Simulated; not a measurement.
Level of theory: DFT PBE, scalar-relativistic, plane waves, PAW. All cells share a 420 eV cutoff and Γ-centred k meshes spaced at most about 0.3 Å⁻¹ (about 0.25 or finer for metals, 2π included). Spin is collinear.

These are static total energies at zero pressure.

Task: Which of these relaxed structures of TiCuF₄ is the lowest in energy?
1.
(parallel moments up to 0.8 μB)
```cif
data_structure
_symmetry_space_group_name_H-M 'P4/mmm'
_symmetry_Int_Tables_number 123
_cell_length_a 3.5667
_cell_length_b 3.5667
_cell_length_c 5.3575
_cell_angle_alpha 90.000
_cell_angle_beta 90.000
_cell_angle_gamma 90.000
_cell_volume 68.16
loop_
_atom_site_label
_atom_site_type_symbol
_atom_site_symmetry_multiplicity
_atom_site_Wyckoff_symbol
_atom_site_fract_x
_atom_site_fract_y
_atom_site_fract_z
_atom_site_occupancy
Ti1 Ti 1 a 0.00000 0.00000 0.00000 1
Cu1 Cu 1 d 0.50000 0.50000 0.50000 1
F1 F 4 i 0.00000 0.50000 0.77933 1
```

2.
(parallel moments up to 0.7 μB)
```cif
data_structure
_symmetry_space_group_name_H-M 'Cmmm'
_symmetry_Int_Tables_number 65
_cell_length_a 6.7326
_cell_length_b 7.3988
_cell_length_c 3.2470
_cell_angle_alpha 90.000
_cell_angle_beta 90.000
_cell_angle_gamma 90.000
_cell_volume 161.74
loop_
_atom_site_label
_atom_site_type_symbol
_atom_site_symmetry_multiplicity
_atom_site_Wyckoff_symbol
_atom_site_fract_x
_atom_site_fract_y
_atom_site_fract_z
_atom_site_occupancy
Ti1 Ti 2 a 0.00000 0.00000 0.00000 1
Cu1 Cu 2 c 0.50000 0.00000 0.50000 1
F1 F 4 j 0.50000 0.32929 0.50000 1
F2 F 4 g 0.28709 0.00000 0.00000 1
```

Result: 2. The other, cell 1, lies 113 meV/atom higher. Forms: cell 2 Cmmm; cell 1 P4/mmm. Counting F atoms around Cu and Ti (those within 1.25 times the shortest such distance or 1.15 times the sum of covalent radii; a plus sign parts nearer from farther groups; the shortest distance is added where it is long for a bond): cell 2 has Ti 6, Cu 4+2; cell 1 has Ti 8, Cu 8 from 2.3 Å. Both come from invented guesses.

In such compounds of Cu and Ti a zero gap at this level may well be an artefact, since no Hubbard U is applied. The magnetic state reached may not be the lowest. Cells relaxed within their symmetry can be saddle points. Some structure types and database cells were kept out of the candidates from the start, so a known form may be missing.
